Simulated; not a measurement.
## SrRh₂: the change of formation energy and pressure with volume per atom

Plane-wave density functional theory, PAW datasets, Gaussian smearing 0.05 eV: one cell in which all forces lie under 0.002 eV/angstrom; stress (xx yy zz yz xz xy) and pressure positive in compression; site moments are of spin alone; formation energy from the elements run alike, uncorrected. The results are calculated, by an electronic-structure code.

Cell of the first row (space group Fd-3m, No. 227):
```
SrRh2
1.0
      0.0000     3.8036     3.8036
      3.8036     0.0000     3.8036
      3.8036     3.8036     0.0000
Sr Rh
2 4
Direct
  0.75000 0.75000 0.75000
  0.50000 0.50000 0.50000
  0.12500 0.12500 0.12500
  0.62500 0.12500 0.12500
  0.12500 0.62500 0.12500
  0.12500 0.12500 0.62500
```

Settings of every row: paw set soft_2; functional PBE; spin treatment none; moment partition spheres; spin axis none; wave cutoff 420 eV; k mesh 6x6x6; SCF start atoms; lower state search light; symmetry use detected.

Atom first moment, atom hubbard u: 0 on all atoms.

```
row  volume per atom (Å³)  formation energy (eV per atom)  pressure (GPa)  energy above relaxed cell (meV per atom)
  1                18.343                         -0.2105            6.99                                     21.98
  2                18.634                         -0.2212            4.86                                     11.26
  3                19.023                         -0.2297            2.29                                      2.69
  4                19.175                         -0.2315            1.36                                      0.97
  5                19.349                         -0.2324            0.35                                      0.06
  6                19.411                         -0.2324            0.00                                         0
  7                19.799                         -0.2299           -2.04                                      2.54
  8                20.187                         -0.2227           -3.86                                      9.75
  9                 20.77                               ?               ?                                         ?
 10                21.352                         -0.1779           -8.19                                     54.53
```

Question: what formation energy and pressure should row 9 give?

Worked fit of formation energy. Take u = (V_r/V)^(2/3) − 1 with V_r = 19.349 Å³ an atom, which is twice the finite (Eulerian) strain; such expansions in the strain, on which the Birch-Murnaghan equation of state is built, carry the rest volume and the bulk modulus. The shown rows have u = 0.03624, 0.02542, 0.01139, 0.00604, 0, -0.00213, -0.01521, -0.02787, -0.06356. Least squares give formation energy = −0.23237 + 0.0609 × u + 14.777 × u² + 5.28 × u³ eV per atom; a parabola predicts inner rows, each left out in turn, worse (root mean square 0.00015 against 4e-05 eV per atom). The rows lie off it by 0.0000, 0.0000, 0.0001, 0.0000, 0.0000, 0.0000, 0.0000, 0.0000, 0.0000. The withheld row has u = -0.04615, so the fit gives −0.23237 + 0.0609 × (-0.04615) + 14.777 × (-0.04615)² + 5.28 × (-0.04615)³ = -0.2042 eV per atom.

The calculation gave -0.2042 eV per atom. The fit meets it to the printed digit.

Worked fit of pressure. Take u = (V_r/V)^(2/3) − 1 with V_r = 19.349 Å³ an atom, which is twice the finite (Eulerian) strain; such expansions in the strain, on which the Birch-Murnaghan equation of state is built, carry the rest volume and the bulk modulus. The shown rows have u = 0.03624, 0.02542, 0.01139, 0.00604, 0, -0.00213, -0.01521, -0.02787, -0.06356. Least squares give pressure = 0.349 + 164.61 × u + 500.2 × u² + 377 × u³ GPa; a parabola predicts inner rows, each left out in turn, worse (root mean square 0.01 against 0.0021 GPa). All shown rows lie on it to the printed digit. The pressure vanishes at u = -0.0021, or V = 19.41 Å³ an atom, and there the bulk modulus at fixed shape and fractions is B = −V dP/dV = (2/3)(1 + u) dP/du = 108 GPa. The withheld row has u = -0.04615, so the fit gives 0.349 + 164.61 × (-0.04615) + 500.2 × (-0.04615)² + 377 × (-0.04615)³ = -6.22 GPa.

The calculation gave -6.21 GPa. The fit lies 0.01 GPa (0.066 % of the column's range) below it, one unit of the last digit.

The other values of row 9: energy above relaxed cell 28.21 meV per atom.

Time and hardware: 10 timed runs behind this (PBE single point; inputs of 6 atoms) took 0.83 to 1.6 s of wall time each (median 0.95 s), on 4 threads of Intel Xeon 6975P-C (Granite Rapids). Launch command: `dft run input.yaml --threads 4 --pin off --max-ram 7168MiB --backend cpu --events-out ev --progress --plain --runs-dir out`. The hosts were shared with other jobs. The program was a development build.
